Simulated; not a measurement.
**RuN: single point with LDA+U**

Crystal: RuN.

```xyz
2
Lattice="0.0000 2.4474 2.4474 2.4474 0.0000 2.4474 2.4474 2.4474 0.0000" Properties=species:S:1:pos:R:3 pbc="T T T"
Ru    0.0000    0.0000    0.0000
N     1.2237    1.2237    1.2237
```

The cell comes from a database or a generator and needn't be the stable form of this composition.

```json
{
 "Program": "unnamed code",
 "Task": "single point",
 "Functional": "LDA",
 "Potentials or basis": "all-electron LAPW, scalar-relativistic",
 "Cutoff": "356 eV (chosen from the basis error)",
 "Basis error allowed": "0.001 eV/atom",
 "k mesh": "7 × 7 × 7",
 "Occupations": "gaussian, width 0.05 eV",
 "Spin": "collinear spin, ferromagnetic start",
 "Starting moments": "[1.0, 0.0] μB",
 "Hubbard terms": "Ru d U = 7 eV"
}
```

The pressure is -20.9 GPa. The band gap on the k mesh is none (metal or under the smearing width), the net moment is 1.00 μB per cell and the absolute moment is 2.31 μB per cell. The site moments are Ru +1.38; N -0.59 μB.

Levels at points of the mesh, in eV from the Fermi level:
Spin up:
```tsv
k point	band 18	band 19	band 20	band 21	band 22	band 23
(0.00, 0.00, 0.00)	-3.89	-3.89	1.28	3.14	3.14	3.14
```
Spin down:
| k point | band 15 | band 16 | band 17 | band 18 | band 19 | band 20 | band 21 | band 22 | band 23 | band 24 |
| --- | --- | --- | --- | --- | --- | --- | --- | --- | --- | --- |
| (0.00, 0.00, 0.00) | -4.10 | -4.10 | -4.10 | -3.59 | -3.59 | 1.52 | 5.29 | 5.29 | 5.29 | 13.67 |

Run time: 2.5 min on 1 thread of Arm Neoverse V2 (shared host), peak memory 0.55 GiB.

Caveat: the k mesh is thin for a metal, which can move the energy by tens of meV per atom; U is the effective U less J, on atomic orbitals that reach past the spheres. The state reached can hang on the start; a lower one may exist.
